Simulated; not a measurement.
**Tl2Te (P-3m1) at 3 levels of theory**

One geometry, relaxed with PBE; plane waves with PAW potentials, scalar-relativistic unless the row names spin-orbit coupling. No spin polarisation but for the spin–orbit row. Gaps are the least over mesh and band path; pressure is positive in compression.

```xyz
3
Lattice="4.1978 -2.4270 0.1861 4.1978 2.4270 0.1861 -0.2518 0.0000 5.6760" Properties=species:S:1:pos:R:3 pbc="T T T"
Tl    6.7958    0.0000    4.8272
Tl    1.3480    0.0000    1.2208
Te    4.0719    0.0000    3.0240
```

| level | cutoff (eV) | k mesh | gap (eV) | pressure (GPa) |
| --- | --- | --- | --- | --- |
| PBE | 420 | 8×8×6 | 0.16 | 0.0 |
| PBEsol | 420 | 8×8×6 | 0.09 | -1.9 |
| PBE with spin-orbit coupling | 420 | 8×8×6 | 0 | -0.4 |

Spin-orbit coupling matters for the bands of heavy elements and enters only rows that name it. The smearing is narrow for a metal on this mesh.

It was reached by relaxing an invented guess, and it needn't be the stable form of this composition.

Cost: 5 of the runs behind this (inputs of 3 atoms) needed 39 s to 3.9 min of wall time each (median 71 s), on one thread of Arm Neoverse V1. The hosts were shared, and the program was a development build.
